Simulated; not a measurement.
## LaS, settings compared

input.yaml:

```yaml
crystal:
  lattice:
    - [0.0, 2.844997, 2.844997]
    - [2.844997, 0.0, 2.844997]
    - [2.844997, 2.844997, 0.0]
  atoms:
    - { symbol: S, position: [0.0, 0.0, 0.0] }
    - { symbol: La, position: [0.5, 0.5, 0.5] }
  symmetry: { tolerance: 0.0003 }
kpoints:
  mp_grid: { grid: [6, 6, 6], shift: [0, 0, 0] }
magnetization:
  spin_polarized: false
scf:
  occupations: { method: fermi_dirac }
hamiltonian:
  pseudopotentials: { kind: paw }
  xc: pbe
basis:
  ecutwfc: 420
output:
  forces: true
  stress: true
  eigenvalues: true
relax:
  max_steps: 40
  cell: {}
```

Launch command:

```bash
dft run input.yaml --threads 1 --pin off --max-ram 2560MiB --backend cpu --events-out ev --progress --plain --runs-dir out
```

Origin of the cell: a known structure type with other elements, at an estimated volume, so it need not be a known compound.

The smearing width isn't typed, so it takes its default of 0.1 eV.

Output of this run (shortened):

```
SCF iter   1: F=—  HF=-7156.403861 eV  Δρ=1.10e-3  dr2=2.04e-4
SCF iter   2: F=—  HF=-7156.402749 eV  Δρ=6.06e-4  dr2=6.19e-5
SCF iter   3: F=—  HF=-7156.402795 eV  Δρ=2.97e-4  dr2=1.47e-5
SCF iter   4: F=—  HF=-7156.402835 eV  Δρ=4.51e-5  dr2=1.08e-6
SCF iter   5: F=-7156.402835 eV  HF=-7156.402835 eV  Δρ=1.61e-5  dr2=3.81e-8
SCF iter   6: F=-7156.402835 eV  HF=-7156.402835 eV  Δρ=1.88e-6  dr2=1.63e-9
relax step   1: F+E_penalty+E_count = -7156.402835 eV  Δ(F+E_penalty+E_count) = +0.000e0 eV  max|allowed force component| = 0.0 eV/Å  Δτ_max = 0.0000 Å  P = +9.958 GPa  Ω = 46.055 Å³  (6 SCF […]
relax step   2: F+E_penalty+E_count = -7156.515302 eV  Δ(F+E_penalty+E_count) = -1.125e-1 eV  max|allowed force component| = 0.0 eV/Å  Δτ_max = 0.0000 Å  P = -3.185 GPa  Ω = 53.124 Å³  energy […]
relax step   3: F+E_penalty+E_count = -7156.538208 eV  Δ(F+E_penalty+E_count) = -2.291e-2 eV  max|allowed force component| = 0.0 eV/Å  Δτ_max = 0.0000 Å  P = -0.567 GPa  Ω = 51.219 Å³  energy […]
relax step   4: F+E_penalty+E_count = -7156.538871 eV  Δ(F+E_penalty+E_count) = -6.627e-4 eV  max|allowed force component| = 0.0 eV/Å  Δτ_max = 0.0000 Å  P = -0.032 GPa  Ω = 50.873 Å³  energy […]
relax step   5: F+E_penalty+E_count = -7156.539106 eV  Δ(F+E_penalty+E_count) = -2.347e-4 eV  max|allowed force component| = 0.0 eV/Å  Δτ_max = 0.0000 Å  P = -0.024 GPa  Ω = 50.873 Å³  stress off target by 2.43e-2 GPa […]
SCF 5 converged in 5 iterations: F = -7156.539106 eV  dr2 = 5.02e-12
basis re-selected at this cell: Δ(F+E_penalty+E_count) = -2.347e-4 eV, ΔP = +0.008 GPa vs the last step (what re-selecting the basis moved, of the pressure what is left beyond the Pulay corre […]
SCF converged after 5 iterations
Free energy (F): -7156.539106 eV
Harris-Foulkes:  -7156.539106 eV  (|F-HF|=1.00e-11)
Internal energy: -7156.513852 eV  (E = F + TS)
E sigma→0 (E₀):  -7156.526479 eV
Entropy (-TS):   -0.025253 eV (-12.627 meV/atom)
Fermi energy:    11.635084 eV
--- Per-component energies (eV) ---
  E_band       = -24.039495
  E_kinetic    = 300.551439
  E_local      = -395.579089  (includes V_loc(G=0)·N_el)
  E_nonlocal   = 124.726971
  E_hartree    = 126.196264
  E_xc         = -237.620244
  E_vxc        = -236.639552  (∫ρ·V_xc dr)
  E_paw        = -6017.602824  (= ΣΔE_a)
  E_vpaw       = -69.491784  (= ΣTr[D̂ρ^β])
  E_aug_tail   = 0.000001  (compensation charges beyond the density's cutoff)
  E_ewald      = -1057.186372
  E_smearing   = -0.025253  (= −TS)
  Σ components = -7156.539106   (vs F -7156.539106, Δ=0.00e0)
--- Forces (eV/Å), atoms counted from 1 ---
  atom   1  S     -0.000000     0.000000    -0.000000
  atom   2  La     0.000000    -0.000000     0.000000
  max |Σ_I F_I| component: 0.0 eV/Å
--- Stress (GPa, compression-positive) ---
       -0.024265      -0.000000      -0.000000
       -0.000000      -0.024265      -0.000000
       -0.000000      -0.000000      -0.024265
  P = ⅓ Tr σ = -0.0243 GPa (-0.243 kbar)
--- Relaxed structure (4 steps of the walk, 4 accepted, 1 SCFs on fresh bases) ---
  F+E_penalty+E_count = -7156.539106 eV   max|allowed force component| = 0.0 eV/Å   (the final SCF, on the basis selected at the relaxed cell)
  cell:  # Å, volume = 50.8735 Å³
    - [0.0, 2.940947, 2.940947]
    - [2.940947, 0.0, 2.940947]
    - [2.940947, 2.940947, 0.0]
  atoms:
    - { symbol: S, position: [0.0, 0.0, 0.0] }
    - { symbol: La, position: [0.5, 0.5, 0.5] }
```

The same input was run again with these changes:

1. `hamiltonian.hubbard` default → { sites: [{ species: La, l: f, u_eff: 8.0 }], double_counting: fll }
2. `kpoints.mp_grid.grid` [6, 6, 6] → [5, 5, 5]
3. `scf.convergence.dr2_threshold` default → 1.0e-11
4. `magnetization` { spin_polarized: false } → default; `crystal.atoms[0].spin` default → 2.0; `scf.max_iter` default → 60; typed moments: S1 2

```tsv
run	end	SCF iterations	volume (Å³/atom)	max force component (eV/Å)	moment (μB)	ΔE(σ→0) (meV/atom)
base	converged	26	25.44	0.000	–	0
1	converged	24	26.04	0.000	–	–
2	converged	25	25.46	0.000	–	5.19
3	converged	34	25.44	0.000	–	0.00
4	input refused	0	–	–	–	–
```

Energies are compared only where functional, datasets, charge and starting cell are the same.

Not properties of the system: run 2 (too coarse or loose: `kpoints.mp_grid.grid` = [5, 5, 5]).

Caveats of the base run: no moments, though an odd count or open d shells may carry them; no spin-orbit coupling, though heavy elements are present; the k mesh is coarse if the cell is a metal; the relaxation held the start's symmetry, so the end may be a saddle point.

The base run took 4 s on 1 thread of Intel(R) Xeon(R) Platinum 8375C CPU @ 2.90GHz (Ice Lake), with other jobs on the host, peak memory 0.37 GiB, from the program's own first density.
